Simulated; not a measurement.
# From the elastic tensor of Sr₃SnO to moduli and sound speeds

The calculation used an electronic-structure code, DFT PBE, scalar-relativistic, plane waves, PAW. Cutoff 420 eV, 8×8×8 k-points (Γ-centred), Fermi-Dirac smearing of 0.15 eV. No spin polarisation.

Space group Pm-3m (No. 221), cubic, a = 5.174 Å. Sr is surrounded by 2 O at 2.59 Å, 4 Sn at 3.66 Å and 8 Sr at 3.66 Å; Sn has 12 Sr at 3.66 Å; O is surrounded by 6 Sr at 2.59 Å.

The cell has the antiperovskite type, in a space group that the Crystallography Open Database lists for this formula; it was reached from a generator's guess. In a metal, frequencies and elastic constants depend on the k mesh and the smearing, soft modes and shear constants most. Spin–orbit coupling is left out, which matters for heavy elements. A semilocal functional can close a gap that the real compound has.

Relaxed-ion constants (GPa, on the Cartesian axes of the calculation):
C11 = 84.6, C12 = 23.6, C13 = 23.6, C22 = 84.6, C23 = 23.6, C33 = 84.6, C44 = 38.5, C55 = 38.5, C66 = 38.5 GPa; the others vanish.

Density 4.767 g/cm³; 5 atoms in 138.49 Å³.

With S = C⁻¹: B_V = (C11+C22+C33+2(C12+C13+C23))/9, G_V = (C11+C22+C33−C12−C13−C23+3(C44+C55+C66))/15, 1/B_R = S11+S22+S33+2(S12+S13+S23), 15/G_R = 4(S11+S22+S33−S12−S13−S23)+3(S44+S55+S66); Hill is their mean. Then v_l = √((B+4G/3)/ρ), v_t = √(G/ρ), v_m = [(2/v_t³+1/v_l³)/3]^(−1/3) and Θ = (ħ/k_B)·v_m·(6π²n/V)^(1/3) for n atoms in the volume V; E = 9BG/(3B+G), ν = (3B−2G)/(2(3B+G)) and A^U = 5G_V/G_R + B_V/B_R − 6.

```json
{
  "Bulk modulus, Voigt / Reuss / Hill": "43.9 / 43.9 / 43.9 GPa",
  "Shear modulus, Voigt / Reuss / Hill": "35.3 / 34.8 / 35.1 GPa",
  "Young's modulus": "83 GPa",
  "Poisson ratio": "0.185",
  "Pugh ratio B/G": "1.25 (under 1.75, the rule of thumb for brittle)",
  "Universal anisotropy index": "0.07",
  "Longitudinal and transverse sound speeds": "4361 and 2713 m/s",
  "Debye temperature from the mean sound speed": "294 K"
}
```

Time and hardware: the PBE elastic-constant run behind this (5 atoms in its input) took 53 s on one thread of Intel Xeon 6975P-C (Granite Rapids), with a peak memory of 0.7 GiB. Launch command: `dft run input.yaml --threads 1 --pin off --max-ram 2560MiB --backend cpu --events-out ev --progress --plain --runs-dir out`. The host was shared with other jobs. The program was a development build.
